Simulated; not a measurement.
Computed with an electronic-structure code, DFT PBE, scalar-relativistic, plane waves, PAW. All cells share a 420 eV cutoff and Γ-centred k meshes spaced about 0.3 Å⁻¹ or finer (0.25 for metals, 2π included). Collinear spin in cells that started with moments and kept them past the coarse steps, no spin elsewhere.

These are static total energies at zero pressure. All come from trial cells, and lower structures may exist.

Problem. Order these relaxed structures of Ba2Tl5V3O12 by energy, lowest first, with the energy over the lowest of them.
A. Space group P-42m (No. 111), tetragonal, a = 10.975 Å, c = 6.604 Å. Around Ba lie 4 O at 2.58 Å and 2 V at 3.30 Å; V on a site of symmetry -42m has 4 O at 1.73 Å and 2 Tl at 3.30 Å; Tl on a site of symmetry -42m is surrounded by 4 O at 2.65 Å, 2 V at 3.30 Å and 4 Tl at 3.36 Å; O on a site of symmetry m is surrounded by 1 V at 1.73 Å and 2 Tl at 2.50–2.65 Å; 3 more sites not described.
B. Space group R-3m (No. 166), trigonal, a = 8.474 Å, c = 18.385 Å. Around Ba on its first site lie 12 O at 3.23 Å and 6 V at 3.92 Å; around V lie 4 O at 1.82 Å, 2 Tl at 2.80 Å, 4 O at 3.90 Å, 2 Ba at 3.92 Å, 4 Tl at 3.92 Å and 4 O at 4.05 Å; Tl on a site of symmetry 2/m is surrounded by 4 O at 2.36 Å, 2 Tl at 2.98 Å, 2 Ba at 3.92 Å and 4 V at 3.92 Å; around O lie 1 V at 1.82 Å, 1 Tl at 2.36 Å, 2 O at 2.58 Å, 1 O at 2.81 Å, 1 Tl at 2.84 Å, 1 O at 3.09 Å and 2 Ba at 3.22–3.23 Å; 2 more sites not described.
C. Space group P-42m (No. 111), tetragonal, a = 9.937 Å, c = 6.656 Å. Ba is surrounded by 4 O at 2.61 Å and 2 V at 3.33 Å; V on a site of symmetry -42m is surrounded by 4 O at 1.73 Å; Tl on a site of symmetry -42m is surrounded by 8 O at 4.22 Å, 4 Tl at 4.60 Å and 4 V at 4.97 Å (long contacts); O on a site of symmetry m has 1 V at 1.73 Å and 1 Tl at 2.32 Å; 3 more sites not described.

Solution. A (0 meV/atom), C (52 meV/atom), B (644 meV/atom). Forms: A P-42m, no spin; C P-42m, no spin; B R-3m, moments up to 0.2 μB. Counting O atoms around Ba, Tl and V (those within 1.25 times the shortest such distance or 1.15 times the sum of covalent radii; a plus sign parts nearer from farther groups; the shortest distance is added where it is long for a bond; a slash parts the counts of unlike sites): A has Ba 4, Tl 3 from 2.5 Å/4 from 2.7 Å, V 4; C has Ba 4, Tl 1+2/8 from 4.2 Å, V 4; B has Ba 12, Tl 4/6 from 2.8 Å, V 4.

Spin–orbit coupling, which can matter for Tl, is left out. In such compounds of V a zero gap at this level may well be an artefact, since no Hubbard U is applied. Another magnetic order may lie lower. Trial moments died out on the coarse mesh in P-42m; another magnetic start might hold. Cells relaxed within their symmetry can be saddle points. Some candidate types were left out of the draw beforehand, so a known form may be missing.

Run times: 6 of the runs behind this (inputs of 22 atoms; 3 unconverged or failed) lasted 9.3 to 18 min of wall time each (median 15 min), on one thread of Intel Xeon Platinum 8488C (Sapphire Rapids). Launch command: `dft run input.yaml --threads 1 --pin off --max-ram 2816MiB --backend cpu --events-out ev --progress --plain --runs-dir out`. The hosts were shared, so the times are rough. The program was a development build.
